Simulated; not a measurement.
**SiP: short dynamics, then relaxation**

A packing of 16 atoms, thrown in at random and pushed apart as soft spheres with like charges further apart (8 P, 8 Si) went through Langevin stages in a fixed cell of 13.46 Å³/atom, at one k point, without spin and with a Fermi–Dirac width of kT (0.05 eV at least). Theory: DFT PBE, scalar-relativistic, plane waves, PAW.

```tsv
thermostat (K)	duration (fs)	friction (1/fs)	cutoff (eV)	mean T (K)	mean P (GPa)	mean square displacement (Å²)
1850	72	0.030	320	1995	28.0	0.23
1850	750	0.030	420	1786	27.4	1.47
1330	750	0.030	420	1148	26.9	1.00
740	750	0.030	420	692	20.7	0.43
300	750	0.030	420	284	19.3	0.08
```

Means run over the second half of a stage; pressure includes the kinetic part; displacements count from the stage's start, the atoms' common shift taken off. In so short a run the atoms moved about a bond length or less in the hot stages, so this is an annealed packing, not a quenched equilibrium liquid.

Cell and atoms were then relaxed on coarser meshes and computed once more: Plane waves to 420 eV, a k mesh through Γ of 5×5×5 on the computed 16-atom cell and Gaussian smearing (0.02 eV); no spin polarisation.

Question: What structure is left?

Answer: One draw of many: 20.20 Å³/atom with a gap on the mesh of 0.23 eV, 0.16 eV/atom above the elements' standard states (static lattices, no corrections for gases) (a random packing after short dynamics, relaxed).

Counting as bonded all pairs within 1.2 times the summed covalent radii:

| atom → neighbour | mean count | mean length (Å) | spread (Å) |
| --- | --- | --- | --- |
| P → P | 1.25 | 2.23 | 0.02 |
| P → Si | 2.12 | 2.35 | 0.09 |
| Si → P | 2.12 | 2.35 | 0.09 |
| Si → Si | 1.75 | 2.38 | 0.05 |

Angles between all pairs of such bonds at an atom (mean ± spread): 107 ± 14° at P, 108 ± 20° at Si.

```xyz
16
Lattice="6.7104 -0.0481 -0.9668 -0.0277 6.2486 0.0796 -0.8954 0.1084 7.8370" Properties=species:S:1:pos:R:3 pbc="T T T"
Si    4.8914    1.8394    2.8883
Si    1.1517    2.2589    4.2609
Si    0.3855    5.4736    6.3735
Si    1.4021    5.4001    2.8449
Si    3.7636    5.4864    5.7122
Si   -0.0691    3.6048    1.9777
Si    4.9851    4.2465    2.5371
Si    5.2990    6.0539    4.0275
P     5.4780    4.3349    6.6493
P     3.9338    2.2727   -0.3914
P     5.6222    1.4008    0.7666
P     3.0884    4.7297    1.4626
P     1.8824    4.3447    4.9513
P     2.1615    0.8159    6.1477
P     2.6176    1.3988    2.7129
P     2.2012    2.7277    0.9889
```

The final mesh leaves forces up to 0.34 eV/Å and stresses up to 0.3 GPa: the relaxation ran on a coarser mesh, so the cell's shape, its bonds and its energy belong partly to that mesh.

An odd mesh misses points on the zone edge, so a gap read on it can be too wide.

Cost: 6 runs of about 27 core-minutes in all (earlier runs that led there not counted), on Arm Neoverse V1 (shared hosts).